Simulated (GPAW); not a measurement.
The system is CrTe.

```
Cr Te
1.0
     3.95488    0.00000    0.00000
    -1.97744    3.42502    0.00000
     0.00000    0.00000    7.71953
Cr Te
2 2
Direct
  0.00000 0.00000 0.00000
  0.00000 0.00000 0.50000
  0.66667 0.33333 0.25000
  0.66667 0.33333 0.75000
```

The cell comes from a database or a generator and needn't be the stable form of this composition.

The cell isn't the ideal one: the cell as VASP's run set it.

Base run:

* Program: GPAW 26.7.0
* Functional: PBEsol
* Potentials or basis: PAW data sets generated in the run's folder for this functional
* Cutoff: 600 eV
* Basis: pw
* k mesh: 6 × 6 × 3
* Occupations: gaussian, width 0.05 eV
* Spin: collinear spin, antiferromagnetic start
* Starting moments: [3.0, -3.0, 0.0, 0.0] μB
* Hubbard terms: Cr d U = 2 eV

Its results: band gap on the k mesh none (metal or under the smearing width); pressure -5.0 GPa; net moment 0.00 μB per cell; site moments Cr +3.74, -3.74; Te +0.00 μB.

Task: The run is repeated on the same cell with these changes: hubbard terms from Cr d U = 2 eV to none. What comes out?

Result: Band gap on the k mesh none (metal or under the smearing width); pressure -8.2 GPa; net moment 0.00 μB per cell; site moments Cr +3.46, -3.46; Te +0.00 μB.

Caveats: the U is typed as a test and isn't derived for this compound (some runs).

Wall times with 4 atoms in the input: PBEsol+U single point, 3.1 min; PBEsol single point, 3.6 min. They ran on one thread of Intel Xeon Platinum 8259CL (Skylake/Cascade Lake). Each time covers all that its run computed. The hosts were shared, so the times are rough.
